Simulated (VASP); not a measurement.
Set up this calculation in VASP 6.6.1, as the native input.

```
Task                   : single point
Functional             : PBE
Potentials or basis    : VASP PAW PBE potentials, release 64 (Li_sv, F)
Cutoff                 : 520 eV
k mesh                 : 4 × 4 × 3
Occupations            : fermi-dirac, width 0.1 eV
Spin                   : no spin polarisation
Dipole correction      : no
Further INCAR settings : ALGO = Fast; EDIFF = 1e-06; NBANDS = 32
```

The structure of LiF6 (a cell with a defect) lies in POSCAR:

```
LiF6
1.0
    2.6089610000      4.5033500000     -0.0151560000
   -2.5261420000      4.4555350000     -0.0402160000
   -2.5312610000      1.4405480000      4.6426440000
Li F
1 6
Direct
    0.4448132057     -0.0177077794      0.5381751116
    0.2388864941      0.1166762744      0.7654547316
    0.6525624130      0.4537389352      0.7796098088
    0.8819457675      0.8669213233      0.7678697479
    0.7548266063      0.9161727469      0.2037674987
    0.3704027264      0.5344658002      0.2027865803
    0.1042261578      0.1015295886      0.2431036637
```

The cell was built by a generator and needn't be a form met in nature.

The input as run:

INCAR

```
ALGO     = Fast           # electronic algorithm
EDIFF    = 1E-6           # SCF threshold, eV
ENCUT    = 520            # plane-wave cutoff, eV
GGA      = PE             # functional
ISIF     = 2              # what is computed and relaxed
ISMEAR   = -1             # smearing method
LASPH    = True           # aspherical terms in the spheres
LCHARG   = False          # write CHGCAR
LREAL    = False          # projectors in reciprocal space
LWAVE    = False          # write WAVECAR
NBANDS   = 32             # bands
NELM     = 100            # most SCF steps
PREC     = Accurate       # precision mode
SIGMA    = 0.1            # smearing width, eV
```

KPOINTS

```
k-points
0
Gamma
  4 4 3
```

Potentials or basis: VASP PAW PBE potentials, release 64 (Li_sv, F).

Launch:

```sh
$ cat potpaw_PBE.64/Li_sv/POTCAR potpaw_PBE.64/F/POTCAR > POTCAR
$ mpirun -np 1 vasp_std > vasp.out
```

Results of the run:

```
Largest force          : 0.592 eV/Å
Band gap on the k mesh : none (metal or under the smearing width)
```

Caveat: the k mesh is coarse (spacing up to 0.45 Å⁻¹), so the values aren't converged; an odd number of electrons without spin polarisation forces a metal; a magnetic or distorted state may lie lower.

It took 120 s on 1 thread of AMD EPYC 9R45 (Zen 5), with other jobs on the host, peak memory 0.22 GiB.
